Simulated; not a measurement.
A Zn vacancy next to a S vacancy in zincblende ZnS, 62 atoms, charge 0

All numbers come from an electronic-structure code (PAW, plane waves, no spin–orbit coupling) at the single k point (¼, ¼, ¼) without its symmetry partners. The atoms were relaxed with PBEsol in a fixed cell; other functionals are single points on those atoms unless said otherwise. The valence top and gap of the host come from its small cell on a dense mesh, with the band extrema sought between the mesh points, lined up by the mean potential, PBEsol gap 2.09 eV, HSE06 gap 3.46 eV.

Relaxed structure:

```yaml
crystal:
  lattice:
    - [10.71254, 0.00000, 0.00000]
    - [0.00000, 10.71254, 0.00000]
    - [0.00000, 0.00000, 10.71254]
  atoms:
    - { symbol: Zn, position: [0.00004, 0.00021, 0.99990] }
    - { symbol: Zn, position: [0.00229, 0.00236, 0.49868] }
    - { symbol: Zn, position: [0.00200, 0.49899, 0.00218] }
    - { symbol: Zn, position: [0.00403, 0.49991, 0.49965] }
    - { symbol: Zn, position: [0.49869, 0.00241, 0.00203] }
    - { symbol: Zn, position: [0.49991, 0.00419, 0.49979] }
    - { symbol: Zn, position: [0.49970, 0.50004, 0.00394] }
    - { symbol: Zn, position: [0.25009, 0.25054, 0.00043] }
    - { symbol: Zn, position: [0.25733, 0.25741, 0.50378] }
    - { symbol: Zn, position: [0.24761, 0.74911, 0.00206] }
    - { symbol: Zn, position: [0.25207, 0.74235, 0.49035] }
    - { symbol: Zn, position: [0.74899, 0.24769, 0.00208] }
    - { symbol: Zn, position: [0.74222, 0.25242, 0.49047] }
    - { symbol: Zn, position: [0.74755, 0.74792, 0.00369] }
    - { symbol: Zn, position: [0.77889, 0.77891, 0.46614] }
    - { symbol: Zn, position: [0.25027, 0.00062, 0.25012] }
    - { symbol: Zn, position: [0.24738, 0.00245, 0.74902] }
    - { symbol: Zn, position: [0.25720, 0.50397, 0.25725] }
    - { symbol: Zn, position: [0.25222, 0.49077, 0.74212] }
    - { symbol: Zn, position: [0.74897, 0.00251, 0.24741] }
    - { symbol: Zn, position: [0.74777, 0.00391, 0.74750] }
    - { symbol: Zn, position: [0.74209, 0.49067, 0.25204] }
    - { symbol: Zn, position: [0.77855, 0.46663, 0.77887] }
    - { symbol: Zn, position: [0.00039, 0.25032, 0.25021] }
    - { symbol: Zn, position: [0.00218, 0.24797, 0.74896] }
    - { symbol: Zn, position: [0.00217, 0.74919, 0.24739] }
    - { symbol: Zn, position: [0.00367, 0.74773, 0.74756] }
    - { symbol: Zn, position: [0.50380, 0.25749, 0.25722] }
    - { symbol: Zn, position: [0.49042, 0.25225, 0.74212] }
    - { symbol: Zn, position: [0.49047, 0.74238, 0.25210] }
    - { symbol: Zn, position: [0.46647, 0.77939, 0.77841] }
    - { symbol: S, position: [0.12430, 0.12452, 0.12429] }
    - { symbol: S, position: [0.12579, 0.12630, 0.62276] }
    - { symbol: S, position: [0.12602, 0.62288, 0.12584] }
    - { symbol: S, position: [0.12620, 0.62423, 0.62402] }
    - { symbol: S, position: [0.62264, 0.12620, 0.12591] }
    - { symbol: S, position: [0.62410, 0.12641, 0.62411] }
    - { symbol: S, position: [0.62407, 0.62430, 0.12617] }
    - { symbol: S, position: [0.37413, 0.37440, 0.12547] }
    - { symbol: S, position: [0.38277, 0.38295, 0.61822] }
    - { symbol: S, position: [0.37422, 0.87459, 0.12383] }
    - { symbol: S, position: [0.37039, 0.87607, 0.62011] }
    - { symbol: S, position: [0.87440, 0.37429, 0.12392] }
    - { symbol: S, position: [0.87541, 0.37131, 0.62031] }
    - { symbol: S, position: [0.87407, 0.87438, 0.12401] }
    - { symbol: S, position: [0.87506, 0.87517, 0.62614] }
    - { symbol: S, position: [0.37416, 0.12569, 0.37414] }
    - { symbol: S, position: [0.37396, 0.12419, 0.87443] }
    - { symbol: S, position: [0.38272, 0.61846, 0.38273] }
    - { symbol: S, position: [0.37127, 0.62067, 0.87515] }
    - { symbol: S, position: [0.87434, 0.12406, 0.37430] }
    - { symbol: S, position: [0.87419, 0.12434, 0.87398] }
    - { symbol: S, position: [0.87568, 0.62041, 0.37063] }
    - { symbol: S, position: [0.87499, 0.62648, 0.87520] }
    - { symbol: S, position: [0.12550, 0.37424, 0.37410] }
    - { symbol: S, position: [0.12392, 0.37467, 0.87441] }
    - { symbol: S, position: [0.12386, 0.87462, 0.37404] }
    - { symbol: S, position: [0.12403, 0.87416, 0.87406] }
    - { symbol: S, position: [0.61828, 0.38299, 0.38275] }
    - { symbol: S, position: [0.62015, 0.37083, 0.87564] }
    - { symbol: S, position: [0.62023, 0.87576, 0.37076] }
    - { symbol: S, position: [0.62621, 0.87562, 0.87514] }
```

Chemical potentials μ are those of reference phases of the elements at zero temperature by the same functional (the usual solids, diamond for C, grey Sn, and the molecules H2, N2, O2, F2, Cl2, Br2 and S8).

```tsv
functional	E(defect) − E(host) − Σ nμ + q·E_VBM (eV)	monopole (eV)	alignment (eV)	formation energy at E_F = VBM (eV)	moment (μB)	wall time, shared host
PBEsol	4.41	0.00	0.00	4.41	0 (no spin)	4 s on NVIDIA GB200 (relaxation)
```

(1) Estimate the formation energy and moment that HSE06 gives on these atoms.

HSE06 one-electron levels near the gap (the ten most localised at most), from the host's valence top:

```csv
level (eV),spin,filling,atoms sharing it,element of the atom with most weight
0.21,both,2.00,8.3,S
0.21,both,2.00,8.4,S
```

All elements are taken at their own reference at once; growth conditions shift these energies, within the limits that competing phases set.

One k point and a cell of this size can leave errors of several tenths of an eV in such numbers.

Answers

(1) 4.67 eV at E_F = VBM, moment 0 (no spin).
